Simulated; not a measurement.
**Two states of NiH$_{2}$S$_{2}$**

```xyz
5
Lattice="6.1746 0.0000 0.0000 -0.0133 5.3976 0.0000 0.0000 0.0000 13.2504" Properties=species:S:1:pos:R:3 pbc="T T T"
Ni    4.5349    0.1128    0.9059
S     2.5761    1.2228    0.9438
S     0.5631    4.3064    0.8527
H     2.5687    2.5226    0.8727
H     0.4879    3.0143    0.9307
```

The numbers come from plane-wave PAW DFT: r2SCAN, 500 eV, 3×4×1 Γ-centred k points, fermi-dirac occupations (width 0.1 eV). Nothing was relaxed.

State A: no moments (no spin polarisation). State B: Ni1 up (collinear spin).

Compare the two self-consistent states.

State B is lower by 194.5 meV an atom at zero smearing; in free energy at this smearing B lies -174.2 meV an atom from A.

```tsv
state	free energy (meV/atom)	largest moment in a small sphere (μB)	net moment (μB/cell)	gap on mesh (eV)	pressure (GPa)	largest force (eV/Å)
A	174.2	0.00	0.00	0.05 (under the smearing)	-0.7	2.85
B	0.0	1.46	1.99	0.60	-0.5	2.65
```

Origin: a slab in vacuum, so it need not be a known compound. Caveats: the exchange-correlation potential is rough where the density is thin; an odd or shifted mesh can miss the band edges, so this level's true gap may be smaller; atoms or cell far from equilibrium; gaps of Fe, Co and Ni magnets come out low on these datasets; stress is the mean over slab and vacuum; the k mesh is coarse if the cell is a metal.

Of two timed runs behind this (inputs of 5 atoms), the shorter needed 2.6 min of wall time and the longer 4.7 min, on one thread (processor not recorded). The program was a development build.
